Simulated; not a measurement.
# Si8Ge13: short dynamics, then relaxation

A packing of 21 atoms, thrown in at random and pushed apart as soft spheres with like charges further apart (13 Ge, 8 Si) went through Langevin stages in a fixed cell of 22.67 Å³/atom, at one k point, without spin and with a Fermi–Dirac width of kT (0.05 eV at least). Theory: DFT PBE, scalar-relativistic, plane waves, PAW.

```
thermostat (K) duration (fs) friction (1/fs) cutoff (eV) mean T (K) mean P (GPa) mean square displacement (Å²)
          3000             72            0.030          320        2616           0.7                           0.24
          3000            411            0.005          420        2664           2.1                           4.84
          2160            267            0.005          420        2112           1.2                           2.23
          1200            231            0.015          420        1038          -3.2                           0.60
           300            174            0.015          420         366          -3.8                           0.18
```

Means run over the second half of a stage; pressure includes the kinetic part; displacements count from the stage's start, the atoms' common shift taken off.

Cell and atoms were then relaxed on coarser meshes and computed once more: Settings: cutoff 420 eV, Γ-centred mesh 4×5×4 on the computed 21-atom cell, Gaussian smearing of 0.10 eV; no spin polarisation.

What structure is left?

One draw of many: 20.16 Å³/atom with no gap on the mesh, 0.33 eV/atom above the elements' standard states (static lattices, no corrections for gases) (a random packing after short dynamics, relaxed).

Counting as bonded all pairs within 1.2 times the summed covalent radii:

```json
{"atom → neighbour": "Ge → Ge", "mean count": "2.62", "mean length (Å)": "2.70", "spread (Å)": "0.07"}
{"atom → neighbour": "Ge → Si", "mean count": "1.54", "mean length (Å)": "2.58", "spread (Å)": "0.09"}
{"atom → neighbour": "Si → Ge", "mean count": "2.50", "mean length (Å)": "2.58", "spread (Å)": "0.09"}
{"atom → neighbour": "Si → Si", "mean count": "2.25", "mean length (Å)": "2.42", "spread (Å)": "0.08"}
```

Angles between all pairs of such bonds at an atom (mean ± spread): 103 ± 26° at Ge, 104 ± 25° at Si.

```xyz
21
Lattice="7.1713 0.2885 -0.0364 0.3077 7.0947 0.9280 -0.0464 0.9349 8.4582" Properties=species:S:1:pos:R:3 pbc="T T T"
Ge    2.0224    5.0333    5.5369
Ge    4.4751    5.5814    0.9317
Ge    1.6462    1.4404    4.0845
Ge    1.4297    6.6211    7.5139
Ge    2.6678    2.7360    1.9294
Ge    2.2398    5.3863    2.5201
Ge    0.5122    3.6252    0.5615
Ge    4.4357    0.6879    1.4343
Ge    6.0416    7.4246    7.5975
Ge    1.1493    0.7707    0.8300
Ge    5.2028    5.5111    5.9688
Ge    2.3517    2.2248    6.5596
Ge    4.0048    4.0737    8.0284
Si    7.0589    3.6163    5.7071
Si    7.0313    5.7358    4.1994
Si    4.1738    1.3982    5.1056
Si    6.6569    0.9162    2.6528
Si    5.7869    2.6982    3.9173
Si    6.2951    2.9559    7.8810
Si    3.6386    6.7259    4.4438
Si    6.1428    4.4778    2.3835
```

The final mesh leaves forces up to 0.51 eV/Å and stresses up to 0.5 GPa: the relaxation ran on a coarser mesh, so the cell's shape, its bonds and its energy belong partly to that mesh.

The relaxation stopped before its thresholds.

Cost: 6 runs of about 57 core-minutes in all (earlier runs that led there not counted), on Arm Neoverse V2 (shared hosts).